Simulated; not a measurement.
**K2SrNiN6O12 — quadrupolar parameters**

The cell is a COD entry whose atoms were relaxed with PBE, the cell held.

```
K Sr Ni N O
1.0
     0.00000    5.25315    5.25315
     5.25315    0.00000    5.25315
     5.25315    5.25315    0.00000
K Sr Ni N O
2 1 1 6 12
Cartesian
  2.6266 2.6266 2.6266
  7.8797 7.8797 7.8797
  5.2531 5.2531 5.2531
  0.0000 0.0000 0.0000
  5.2531 5.2531 2.0729
  5.2531 5.2531 8.4334
  2.0729 5.2531 5.2531
  8.4334 5.2531 5.2531
  5.2531 2.0729 5.2531
  5.2531 8.4334 5.2531
  5.2531 6.3243 2.7282
  5.2531 4.1820 2.7282
  5.2531 4.1820 7.7781
  5.2531 6.3243 7.7781
  2.7282 5.2531 6.3243
  2.7282 5.2531 4.1820
  7.7781 5.2531 4.1820
  7.7781 5.2531 6.3243
  6.3243 2.7282 5.2531
  4.1820 2.7282 5.2531
  4.1820 7.7781 5.2531
  6.3243 7.7781 5.2531
```

Sites (sets of like atoms) are named by element and the number of their first atom in this list.

Computed with an electronic-structure code: DFT, r2SCAN, plane waves and PAW, scalar-relativistic, collinear spin, 500 eV cutoff, Γ-centred 4×4×4 k-points, Fermi–Dirac smearing 0.02 eV. Start moments as typed (μB): 2 on each Ni, none on the rest.

C_Q = eQV_zz/h, which is 24.18 MHz for Q = 1 b and V_zz = 10²¹ V/m²; η = (V_xx − V_yy)/V_zz. Directions are in the Cartesian axes of the cell vectors above, for the atom listed; none is given where the gradient is under 0.02 or η is above 0.95.

```tsv
site	first atom	first shell	V_zz (10²¹ V/m²)	η	direction of V_zz (x, y, z)
K	1	12 O at 3.05 Å	0.00	–	–
Sr	3	12 O at 2.74 Å	0.00	–	–
Ni	4	6 N at 2.07 Å	0.00	–	–
N	5	2 O at 1.26 Å, 1 Ni at 2.07 Å; also 1 Sr at 3.18 Å	-9.77	0.29	0.00 0.00 1.00
O	11	1 N at 1.26 Å; also 1 Sr at 2.74 Å, 1 Ni at 2.93 Å, 2 K at 3.05 Å	-20.1	0.61	0.00 -0.52 0.85
```

K, Sr and Ni sit on a cubic site, where every gradient vanishes.

The largest force is 0.5 eV/Å, so the atoms aren't at the calculated equilibrium and relaxing them would move these values. The program didn't check the stability of this electronic state in full, so a lower one may lie near. All moments are parallel here, as the start or the cell imposes; many such compounds order antiparallel, where fields and spin densities carried over to other atoms largely cancel. The magnetic order is the one that the run reached from its start moments, not necessarily the measured one.

Cost: the run behind this (22 atoms in its input) took 65 s (wall time) on one thread of Intel Xeon 6975P-C (Granite Rapids). The command was `dft run input.yaml --threads 1 --pin off --max-ram 3072MiB --backend cpu --events-out ev --progress --plain --runs-dir out`. The host was shared with other jobs. The program was a development build.
